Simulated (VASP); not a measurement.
# Si: convergence, band structure

Si, Fd-3m (no. 227), 2 atoms in the cell. PBE; PAW potentials Si (PBE set). VASP 6.6.1.

Wanted: band energies at the path's corners within 0.1 eV; smallest gap over path and mesh within 0.05 eV.

What the run is for: bands; Route: KPOINTS_OPT.

Caution: the series after EDIFF ran at its loose choice, so their scatter is partly unfinished convergence.

Band energies at the path's corners: the two highest filled and two next bands alone, counted from the valence top.

POSCAR:
```
Si
1.0
    0.0000000000      2.7218511865      2.7218511865
    2.7218511865      0.0000000000      2.7218511865
    2.7218511865      2.7218511865      0.0000000000
Si
2
Direct
    0.5000000000      0.5000000000      0.5000000000
    0.7500000000      0.7500000000      0.7500000000
```

The series start from Plane-wave cutoff (eV): 280; k-point mesh: 6 × 6 × 6; Electronic threshold (eV): 1e-6; Precision mode (PREC): Accurate; Bands in all (NBANDS): 16; Aspherical gradient terms in the spheres (LASPH): yes. Each series keeps the choices made before it, and each single choice may use up half of a tolerance.

## Plane-wave cutoff (eV)

| Plane-wave cutoff (eV) | Band energies at the path's corners, largest deviation (eV) | Smallest gap over path and mesh (eV) | Time (s) |
|---|---|---|---|
| 200 | 0.04 | 0.590 | 8.4 |
| 240 | 0.01 | 0.590 | 10 |
| 280 | 0.01 | 0.583 | 19 |
| 320 | 0.00 | 0.587 | 18 |
| 390 | 0.00 | 0.586 | 29 |
| 490 (reference) | 0.00 | 0.585 | 30 |

Chosen: 200, the loosest value from which every tighter one stays within half of the tolerance.

## k-point mesh

| k-point mesh | Band energies at the path's corners, largest deviation (eV) | Smallest gap over path and mesh (eV) | Time (s) |
|---|---|---|---|
| 2 × 2 × 2 | 0.14 | 0.486 | 7.1 |
| 3 × 3 × 3 | 0.05 | 0.554 | 7.3 |
| 4 × 4 × 4 | 0.02 | 0.577 | 7.6 |
| 5 × 5 × 5 | 0.01 | 0.586 | 7.7 |
| 6 × 6 × 6 | 0.00 | 0.590 | 8.4 |
| 7 × 7 × 7 | 0.00 | 0.592 | 8.8 |
| 9 × 9 × 9 (reference) | 0.00 | 0.593 | 10 |

Chosen: 4 × 4 × 4.

## Electronic threshold (eV)

| Electronic threshold (eV) | Band energies at the path's corners, largest deviation (eV) | Smallest gap over path and mesh (eV) | Time (s) |
|---|---|---|---|
| 0.001 | 0.00 | 0.576 | 4.5 |
| 0.0001 | 0.00 | 0.577 | 4.7 |
| 1e-5 | 0.00 | 0.577 | 5.4 |
| 1e-6 | 0.00 | 0.577 | 5.6 |
| 1e-7 (reference) | 0.00 | 0.577 | 6.3 |

Chosen: 0.001.

## Precision mode (PREC)

| Precision mode (PREC) | Band energies at the path's corners, largest deviation (eV) | Smallest gap over path and mesh (eV) | Time (s) |
|---|---|---|---|
| SingleN | 0.00 | 0.578 | 2.7 |
| Normal | 0.00 | 0.576 | 2.8 |
| Accurate (reference) | 0.00 | 0.576 | 4.5 |

Chosen: SingleN.

## Bands in all (NBANDS)

| Bands in all (NBANDS) | Band energies at the path's corners, largest deviation (eV) | Smallest gap over path and mesh (eV) | Time (s) |
|---|---|---|---|
| 6 | 0.01 | 0.578 | 1.5 |
| 7 | 0.01 | 0.578 | 1.6 |
| 8 | 0.00 | 0.578 | 1.8 |
| 10 | 0.00 | 0.578 | 2.0 |
| 16 | 0.00 | 0.578 | 2.7 |
| 26 (reference) | 0.00 | 0.578 | 3.9 |

Chosen: 6.

## Aspherical gradient terms in the spheres (LASPH)

| Aspherical gradient terms in the spheres (LASPH) | Band energies at the path's corners, largest deviation (eV) | Smallest gap over path and mesh (eV) | Time (s) |
|---|---|---|---|
| no | 0.00 | 0.578 | 1.2 |
| yes (reference) | 0.00 | 0.578 | 1.5 |

Chosen: no.

## All choices together

| Input | Band energies at the path's corners, largest deviation (eV) | Smallest gap over path and mesh (eV) | Time (s) |
|---|---|---|---|
| the program's defaults (naive) | 0.02 | 0.577 | 4.7 |
| chosen settings | 0.03 | 0.578 | 1.2 |
| reference settings throughout | 0.00 | 0.585 | 112 |

The tolerance is met.

## The input

INCAR:
```
GGA = PE ; ISMEAR = 0
SIGMA = 0.03 ; LWAVE = False
LCHARG = False ; NBANDS = 6
PREC = SingleN ; LASPH = False
LREAL = False ; ALGO = Normal
EDIFF = 0.001 ; NELM = 120
GGA_COMPAT = False ; ENCUT = 200
EFERMI = MIDGAP
```

KPOINTS:
```
Automatic mesh
0
Gamma
  4 4 4
  0 0 0
```

KPOINTS_OPT:
```
path GXWKGLUWLK,UX
8
line-mode
reciprocal
 0.0000000000  0.0000000000  0.0000000000  G
 0.5000000000  0.0000000000  0.5000000000  X

 0.5000000000  0.0000000000  0.5000000000  X
 0.5000000000  0.2500000000  0.7500000000  W

 0.5000000000  0.2500000000  0.7500000000  W
 0.3750000000  0.3750000000  0.7500000000  K

 0.3750000000  0.3750000000  0.7500000000  K
 0.0000000000  0.0000000000  0.0000000000  G

 0.0000000000  0.0000000000  0.0000000000  G
 0.5000000000  0.5000000000  0.5000000000  L

 0.5000000000  0.5000000000  0.5000000000  L
 0.6250000000  0.2500000000  0.6250000000  U

 0.6250000000  0.2500000000  0.6250000000  U
 0.5000000000  0.2500000000  0.7500000000  W

 0.5000000000  0.2500000000  0.7500000000  W
 0.5000000000  0.5000000000  0.5000000000  L

 0.5000000000  0.5000000000  0.5000000000  L
 0.3750000000  0.3750000000  0.7500000000  K

 0.6250000000  0.2500000000  0.6250000000  U
 0.5000000000  0.0000000000  0.5000000000  X
```

Commands:
```
cat potpaw_PBE.64/Si/POTCAR > POTCAR
mpirun -np 1 vasp_std > vasp.out
```

The naive input happens to agree within the tolerance here, in 4.7 s.

Limits: PBE gaps are mostly well below measured ones; 8 points a segment give these numbers, but are too few to draw the bands.

The chosen input took VASP 6.6.1 1.2 s on 1 core (AMD EPYC 7R13 (Zen 3)), a shared host.

## An input that fails: one k point for a small cell

It runs to its end, but against the unchanged starting input it is off by 0.51 eV in the band energies at the path's corners, 0.479 eV in the smallest gap over path and mesh.

k mesh: 6 × 6 × 6 becomes 1 × 1 × 1.

Changes against the starting input:
```
- NELM = 120
+ NELM = 73
```
